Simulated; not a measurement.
The elements of this relaxed trial crystal are hidden behind letters.

```
lattice vectors (Å)
   3.3297    0.0000    0.0000
  -1.6649    2.8836    0.0000
   0.0000    0.0000    3.3417
fractional positions
X 0.0000 0.0000 0.5000
Z 0.6667 0.3333 0.0000
```

The calculation used DFT PBE, scalar-relativistic, plane waves, PAW. Settings of the last relaxation (2-atom cell): 420 eV, 18×18×16 k points, Gaussian smearing of 0.10 eV, no spin polarisation.

| Property | Result |
| --- | --- |
| Space group | P-6m2 (No. 187) |
| Conventional cell | a = 3.330 Å, c = 3.342 Å |
| Volume per atom | 16.04 Å³ |
| Density | 6.41 g/cm³ |
| Energy over the elements | −1.03 eV/atom |
| Gap on the 18×18×16 mesh of the 2-atom cell | 0 eV (a metal) |

Energies are uncorrected and count from the elements' standard states at the same level.

**Question.** X is a d-block element of period 5 and Z is a p-block element of period 3. Which elements are they?

**Answer.** X = Nb, Z = P, so the formula is NbP, here in the tungsten carbide type. Density times volume gives a mean mass of 6.41 × 16.04/1.6605 = 61.9 u per atom, and this set has 61.9 u. Around Nb lie 6 P at 2.55 Å; P is surrounded by 6 Nb at 2.55 Å. Other sets within the hints have nearly the same mass, so mass alone doesn't settle it; this one was computed.

A later test with randomly moved atoms came back to the same energy, though modes that don't fit the test's cell weren't probed.

Wall times with 2 atoms in the input, where recorded: PBE single point (2 runs), 4.4 to 8.5 s each; PBE cell relaxation (3 runs), 7.6 s to 2.6 min each. They ran on one thread of Arm Neoverse N1. Launch command: `dft run input.yaml --threads 1 --pin off --max-ram 2560MiB --backend cpu --events-out ev --progress --plain --runs-dir out`. This isn't a like-for-like benchmark. The hosts were shared, so the times are rough. The program was a development build.
